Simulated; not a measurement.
Level of theory: DFT PBE, scalar-relativistic, plane waves, PAW. Settings: cutoff 420 eV, Γ-centred meshes spaced at most about 0.3 Å⁻¹, and about 0.25 Å⁻¹ or finer for metals (2π included), Gaussian smearing. No spin polarisation.

These are static total energies at zero pressure.

Compare these two cells of Zn₂S, each relaxed at this level.

A.

```yaml
crystal:
  lattice:
    - [6.64700, 0.00000, 0.00000]
    - [-3.32350, 5.75647, 0.00000]
    - [0.00000, 0.00000, 6.32736]
  atoms:
    - { symbol: Zn, position: [0.44364, 0.33779, 0.33860] }
    - { symbol: Zn, position: [0.66221, 0.10585, 0.67194] }
    - { symbol: Zn, position: [0.89415, 0.55636, 0.00527] }
    - { symbol: Zn, position: [0.33779, 0.44364, 0.66140] }
    - { symbol: Zn, position: [0.10585, 0.66221, 0.32806] }
    - { symbol: Zn, position: [0.55636, 0.89415, 0.99473] }
    - { symbol: S, position: [0.48509, 0.00000, 0.33333] }
    - { symbol: S, position: [0.00000, 0.48509, 0.66667] }
    - { symbol: S, position: [0.51491, 0.51491, 0.00000] }
```

B.

```yaml
crystal:
  lattice:
    - [3.66548, 0.00000, 0.00000]
    - [0.00000, 3.66548, 0.00000]
    - [0.00000, 0.00000, 12.79099]
  atoms:
    - { symbol: Zn, position: [0.50000, 0.00000, 0.88791] }
    - { symbol: Zn, position: [0.00000, 0.50000, 0.11209] }
    - { symbol: Zn, position: [0.50000, 0.00000, 0.54502] }
    - { symbol: Zn, position: [0.00000, 0.50000, 0.45498] }
    - { symbol: Zn, position: [0.50000, 0.00000, 0.34323] }
    - { symbol: Zn, position: [0.00000, 0.50000, 0.65677] }
    - { symbol: S, position: [0.00000, 0.00000, 0.00000] }
    - { symbol: S, position: [0.50000, 0.50000, 0.22490] }
    - { symbol: S, position: [0.50000, 0.50000, 0.77510] }
```

Question: Which is lower in energy, and by how much?

Answer: B is lower, by 148 meV/atom. A has space group P3_121 (No. 152), 26.9 Å³/atom and a gap of 1.33 eV on its mesh; B has space group P-4m2 (No. 115), 19.1 Å³/atom and no gap. Counting S atoms around Zn (those within 1.25 times the shortest such distance or 1.15 times the sum of covalent radii, 1.27 where that leaves under three; the shortest distance is added where it exceeds 1.18 times the sum of covalent radii; a slash parts the counts of unlike sites), A has Zn 2 and B has Zn 2/2 from 3.5 Å/4. The denser one is the lower, and pressure would at first widen the difference. In A, around Zn lie 2 S at 2.38–2.40 Å and 1 Zn at 2.38 Å; S is surrounded by 4 Zn at 2.38–2.40 Å. In B, around Zn on its first site lie 4 S at 2.33 Å and 12 Zn at 3.67–3.93 Å; Zn on its second site is surrounded by 1 Zn at 2.58 Å and 8 Zn at 2.84–2.96 Å; around S on a site of symmetry -4m2 lie 4 Zn at 2.33 Å; 2 more sites not described. Both come from invented guesses. The lowest form computed isn't among them: it has space group C2 (No. 5), 19.8 Å³/atom and lies 30 meV/atom below the best shown.

Kohn–Sham gaps at this level usually fall short of measured ones. Cells relaxed within their symmetry can be saddle points. Some candidate types were left out of the draw beforehand, so a known form may be missing.
